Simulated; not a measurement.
Computed with an electronic-structure code, DFT PBE, scalar-relativistic, plane waves, PAW. All cells share a 420 eV cutoff and Γ-centred k meshes spaced about 0.3 Å⁻¹ or finer (0.25 for metals, 2π included). Collinear spin where magnetic atoms keep a moment.

These are static total energies at zero pressure.

Two forms of Zr₂In₃ were relaxed alike.

A. (ferromagnetic moments up to 0.3 μB)

```cif
data_structure
_symmetry_space_group_name_H-M 'P-3m1'
_symmetry_Int_Tables_number 164
_cell_length_a 4.9468
_cell_length_b 4.9468
_cell_length_c 6.1241
_cell_angle_alpha 90.000
_cell_angle_beta 90.000
_cell_angle_gamma 120.000
_cell_volume 129.78
loop_
_atom_site_label
_atom_site_type_symbol
_atom_site_symmetry_multiplicity
_atom_site_Wyckoff_symbol
_atom_site_fract_x
_atom_site_fract_y
_atom_site_fract_z
_atom_site_occupancy
Zr1 Zr 2 d 0.33333 0.66667 0.13411 1
In1 In 2 d 0.33333 0.66667 0.62792 1
In2 In 1 a 0.00000 0.00000 0.00000 1
```

B. (ferromagnetic moments up to 0.3 μB)

```cif
data_structure
_symmetry_space_group_name_H-M 'R-3m:H'
_symmetry_Int_Tables_number 166
_cell_length_a 5.9091
_cell_length_b 5.9091
_cell_length_c 11.9881
_cell_angle_alpha 90.000
_cell_angle_beta 90.000
_cell_angle_gamma 120.000
_cell_volume 362.51
loop_
_atom_site_label
_atom_site_type_symbol
_atom_site_symmetry_multiplicity
_atom_site_Wyckoff_symbol
_atom_site_fract_x
_atom_site_fract_y
_atom_site_fract_z
_atom_site_occupancy
Zr1 Zr 6 c 0.33333 0.66667 0.54839 1
In1 In 9 e 0.50000 0.50000 0.00000 1
```

**Question.** Which would you expect to be lower, and how large is the difference?

**Answer.** A is lower, by 18 meV/atom. A has space group P-3m1 (No. 164), 26.0 Å³/atom and no gap on its mesh; B has space group R-3m (No. 166), 24.2 Å³/atom and no gap. Counting all near atoms (those within 1.25 times the shortest distance at each site; a plus sign parts nearer from farther groups; a slash parts the counts of unlike sites), A has Zr 11, In 8+3/6+6 and B has Zr 10, In 10. The lower one is the more open, so pressure narrows the difference. In A, Zr has 8 In at 2.97–3.21 Å and 3 Zr at 3.29 Å; In on a site of symmetry 3m has 5 Zr at 3.02–3.21 Å, 3 In at 3.26 Å and 3 In at 3.65 Å; around In on a site of symmetry -3m lie 6 Zr at 2.97 Å and 6 In at 3.65 Å. In B, around Zr lie 1 Zr at 2.84 Å, 3 In at 3.09 Å, 6 In at 3.28 Å and 3 Zr at 3.60 Å; around In lie 4 In at 2.95 Å, 2 Zr at 3.09 Å and 4 Zr at 3.28 Å. Both come from trial cells of a structure search, whose lowest cell (P4/mbm, 24.7 Å³/atom) lies 22 meV/atom below the lower of the two.

The k mesh leaves some 4 meV/atom of noise in the energy of each metallic cell. Another magnetic order may lie lower. Cells relaxed within their symmetry can be saddle points. Some types were kept out of the candidates beforehand, so the set may lack a known form.

Cost: 3 of the runs behind this (PBE cell relaxation; inputs of 5 to 10 atoms) took 6.5 to 11 min of wall time each, on 1 to 4 threads of Intel Xeon at 2.5 GHz (Skylake/Cascade Lake). Launch command of the longest: `dft run input.yaml --threads 4 --pin off --max-ram 10240MiB --backend cpu --events-out ev --progress --plain --runs-dir out`. The hosts were shared, so the times are rough. The program was a development build.
